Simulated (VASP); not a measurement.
# SiO: convergence, excited state by fixed occupations

SiO, molecule in box, 2 atoms in the cell. BLYP, excited states by fixed occupations; PAW potentials O, Si (PBE set). VASP 6.6.1.

Wanted: vertical excitation within 0.03 eV; triplet within 0.03 eV.

Electron moved: highest filled to lowest empty level.

POSCAR:
```
SiO
1.0
    9.2810000000      0.0000000000      0.0000000000
    0.0000000000      8.7630000000      0.0000000000
    0.0000000000      0.0000000000      9.2480000000
O Si
1 1
Direct
    0.4309694700      0.5264178900      0.4649654000
    0.5690305300      0.4735821100      0.5350346000
```

The series start from Algorithm at fixed occupations: Damped, LDIAG false; Cutoff (eV): 430; SCF threshold (eV): 1e-5; Vacuum (Å): 8. Each series keeps the choices made before it, and each single choice may use up half of a tolerance. Times cover all steps of a run.

## Algorithm at fixed occupations

| Algorithm at fixed occupations | Vertical excitation (eV) | Triplet (eV) |
|---|---|---|
| Damped, LDIAG false | 4.481 | 4.068 |
| All, LDIAG false | 4.481 | 4.068 |
| VeryFast, LDIAG false | 4.482 | 4.068 |
| Normal | 4.482 | 4.067 |

Chosen: Damped, LDIAG false.

## Cutoff (eV)

| Cutoff (eV) | Vertical excitation (eV) | Triplet (eV) | Time (s) |
|---|---|---|---|
| 300 | 4.516 | 4.096 | 50 |
| 360 | 4.492 | 4.077 | 58 |
| 430 | 4.481 | 4.068 | 62 |
| 520 | 4.479 | 4.066 | 108 |
| 650 (reference) | 4.479 | 4.066 | 145 |

Chosen: 360, the loosest value from which every tighter one stays within half of the tolerance.

## SCF threshold (eV)

| SCF threshold (eV) | Vertical excitation (eV) | Triplet (eV) | Time (s) |
|---|---|---|---|
| 0.0001 | 4.492 | 4.077 | 47 |
| 1e-5 | 4.492 | 4.077 | 58 |
| 1e-6 (reference) | 4.492 | 4.077 | 77 |

Chosen: 0.0001.

## Vacuum (Å)

| Vacuum (Å) | Vertical excitation (eV) | Triplet (eV) | Time (s) |
|---|---|---|---|
| 6 | 4.534 | 4.116 | 26 |
| 8 | 4.492 | 4.077 | 47 |
| 10 | 4.483 | 4.069 | 70 |
| 12 (reference) | 4.480 | 4.067 | 117 |

Chosen: 8.

## All choices together

| Input | Vertical excitation (eV) | Triplet (eV) |
|---|---|---|
| fixed occupations from random orbitals, ALGO = Normal, at the starting cutoff and vacuum (naive) | 4.481 | 4.068 |
| chosen settings | 4.492 | 4.077 |
| reference settings throughout | 4.467 | 4.056 |

The tolerance is met.

## The input

INCAR.step1:
```
SYSTEM = SiO
PREC     = Accurate       ! precision mode
ENCUT    = 360            ! plane-wave cutoff, eV
EDIFF    = 1E-4           ! SCF threshold, eV
NELM     = 200            ! most SCF steps
ALGO     = Normal         ! electronic algorithm
ISMEAR   = 0              ! smearing method
SIGMA    = 0.01           ! smearing width, eV
LREAL    = .False.        ! projectors in reciprocal space
LASPH    = .True.         ! aspherical terms in the spheres
LMAXMIX  = 4              ! l up to which the mixer works
LORBIT   = 11             ! projections on sites
LWAVE    = .True.         ! write WAVECAR
LCHARG   = .False.        ! write CHGCAR
GGA      = B5             ! functional
ALDAX    = 1.0          
AGGAX    = 1.0          
AGGAC    = 1.0          
ALDAC    = 0.0          
ISYM     = 0            
ISPIN    = 2              ! spin polarisation
MAGMOM   = 2*0            ! initial moments
NBANDS   = 13             ! bands
NUPDOWN  = 0              ! fixed moment
```

INCAR.step2, as INCAR.step1 but for:
```
- NELM = 200
- ALGO = Normal
- ISMEAR = 0
- LWAVE = .True.
- NBANDS = 13
- NUPDOWN = 0
+ NELM = 300
+ ALGO = Damped
+ ISMEAR = -2
+ LWAVE = .False.
+ NBANDS = 16
+ ISTART = 1
+ TIME = 0.4
+ LDIAG = .False.
+ FERWE = 5*1 11*0
+ FERDO = 4*1 1*0 1*1 10*0
```

INCAR.step3, as INCAR.step2 but for:
```
- FERWE = 5*1 11*0
- FERDO = 4*1 1*0 1*1 10*0
+ FERWE = 6*1 10*0
+ FERDO = 4*1 12*0
```

KPOINTS:
```
k-points
0
Gamma
  1 1 1
```

Commands (each step's output is kept before the next begins):
```
cat potpaw_PBE.64/O/POTCAR potpaw_PBE.64/Si/POTCAR > POTCAR
cp INCAR.step1 INCAR
mpirun -np 4 vasp_gam > vasp.out
cp WAVECAR WAVECAR.0
cp INCAR.step2 INCAR
mpirun -np 4 vasp_gam > vasp.out
cp WAVECAR.0 WAVECAR
cp INCAR.step3 INCAR
mpirun -np 4 vasp_gam > vasp.out
```

The naive input happens to agree within the tolerance here, in 93 s.

Limits: The excited determinant mixes singlet and triplet.

The chosen input took VASP 6.6.1 47 s on 4 cores (Intel Xeon Platinum 8488C (Sapphire Rapids)), a shared host.
